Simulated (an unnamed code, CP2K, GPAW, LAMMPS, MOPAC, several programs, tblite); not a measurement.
What each method gives for Cd₂SeS (ordering on rocksalt)

Cd₂SeS, ordered on the rocksalt lattice (P4/mmm) with 4 atoms a cell, relaxed with r2SCAN in the unnamed code, was computed with several methods. The symmetry is P4/mmm (No. 123, tetragonal); conventional cell a = 3.944 Å, c = 5.568 Å, 21.65 Å³ an atom. S has 6 Cd at 2.78–2.79 Å; Cd has 2 S at 2.78 Å and 4 Se at 2.79 Å; Se has 6 Cd at 2.78–2.79 Å; Cd has 2 Se at 2.78 Å and 4 S at 2.79 Å. Note: simulated data, non-magnetic, for a generated structure that need not be the stable one.

```xyz
4
Lattice="3.9439 0.0000 0.0000 0.0000 3.9439 0.0000 0.0000 0.0000 5.5677" Properties=species:S:1:pos:R:3 pbc="T T T"
S     0.0000    0.0000    0.0000
Cd    0.0000    0.0000    2.7839
Se    1.9720    1.9720    2.7839
Cd    1.9720    1.9720    0.0000
```

Gaps and times are for a single point on this cell; volume and bulk modulus come from each method's own relaxation or energy curve at fixed shape, which is too stiff where a cell has free coordinates or axes. Times are rough, from shared hosts (Arm Neoverse V1), and each method has its own mesh and cell size. A double dagger marks a value from a curve with shape and coordinates held. A star marks a curve whose lowest point is an end point. PM6 (MOPAC), PM7 (MOPAC), GFN1-xTB (tblite), GFN2-xTB (tblite) treat a cluster of cells at its zone centre, which samples few k points: where these miss a band edge, the gap comes out too large for that reason alone. Gaps from k meshes are read at a limited set of points (mesh, symmetry points, PBE's band edges), so each method's own least gap may be somewhat smaller. Force fields have no electrons; where one was fitted to this phase, its volume and modulus reflect the fit. xTB and the PM methods were fitted mostly to molecules, and can miss a solid's gap by electronvolts. Minimal bases can be far off for gaps. d marks a direct gap, i an indirect one (no mark: not told apart), a dash a value that wasn't computed or didn't pass its checks.

```json
{"method": "CdTeZnSeHgS0.sw (LAMMPS)", "kind": "force field", "gap (eV)": "–", "own volume (Å³/atom)": "25.56", "bulk modulus (GPa)": "127‡", "atoms computed": "4", "processor time": "–"}
{"method": "light PBE (260 eV and a coarse mesh)", "kind": "light plane-wave", "gap (eV)": "overlap 0.11", "own volume (Å³/atom)": "–", "bulk modulus (GPa)": "–", "atoms computed": "4", "processor time": "1.9 s"}
{"method": "GFN1-xTB (tblite)", "kind": "tight binding", "gap (eV)": "0.02", "own volume (Å³/atom)": "22.67‡", "bulk modulus (GPa)": "61‡", "atoms computed": "72", "processor time": "–"}
{"method": "PM7 (MOPAC)", "kind": "semi-empirical", "gap (eV)": "4.40", "own volume (Å³/atom)": "23.92*‡", "bulk modulus (GPa)": "172*‡", "atoms computed": "72", "processor time": "–"}
{"method": "GFN2-xTB (tblite)", "kind": "tight binding", "gap (eV)": "0", "own volume (Å³/atom)": "23.55‡", "bulk modulus (GPa)": "39‡", "atoms computed": "72", "processor time": "–"}
{"method": "PBE/SZV (CP2K)", "kind": "small basis", "gap (eV)": "overlap 0.48", "own volume (Å³/atom)": "22.68‡", "bulk modulus (GPa)": "73‡", "atoms computed": "4", "processor time": "–"}
{"method": "PBE", "kind": "semilocal", "gap (eV)": "overlap 0.35", "own volume (Å³/atom)": "22.20", "bulk modulus (GPa)": "66‡", "atoms computed": "4", "processor time": "8.7 s"}
{"method": "PM6 (MOPAC)", "kind": "semi-empirical", "gap (eV)": "2.14", "own volume (Å³/atom)": "–", "bulk modulus (GPa)": "–", "atoms computed": "72", "processor time": "–"}
{"method": "PBE/single zeta (GPAW)", "kind": "small basis", "gap (eV)": "0", "own volume (Å³/atom)": "–", "bulk modulus (GPa)": "–", "atoms computed": "4", "processor time": "–"}
{"method": "r2SCAN", "kind": "semilocal", "gap (eV)": "0.12 i", "own volume (Å³/atom)": "21.65", "bulk modulus (GPa)": "76‡", "atoms computed": "4", "processor time": "21 s"}
{"method": "PBE/DZVP (CP2K)", "kind": "small basis", "gap (eV)": "overlap 0.39", "own volume (Å³/atom)": "22.61‡", "bulk modulus (GPa)": "64‡", "atoms computed": "4", "processor time": "–"}
```

Against r2SCAN (0.12 eV) and with closed or daggered gaps left aside, the nearest gap at the points sampled is that of GFN1-xTB (tblite) (-0.10 eV) and the farthest that of PM7 (MOPAC) (+4.28 eV). r2SCAN is only a yardstick of convenience: semilocal gaps usually lie below measured ones, which GLLB-SC and hybrids aim to mend.

Volumes against r2SCAN's: CdTeZnSeHgS0.sw (LAMMPS) +18.1 %, PBE +2.5 %.

With PBE the bands overlap or touch, or nearly. Semilocal functionals can close a real gap, so this doesn't show a metal; small gaps of other methods may in turn close between the points read or with spin-orbit coupling, and the solid may be a semimetal.

Spin-orbit coupling is left out.
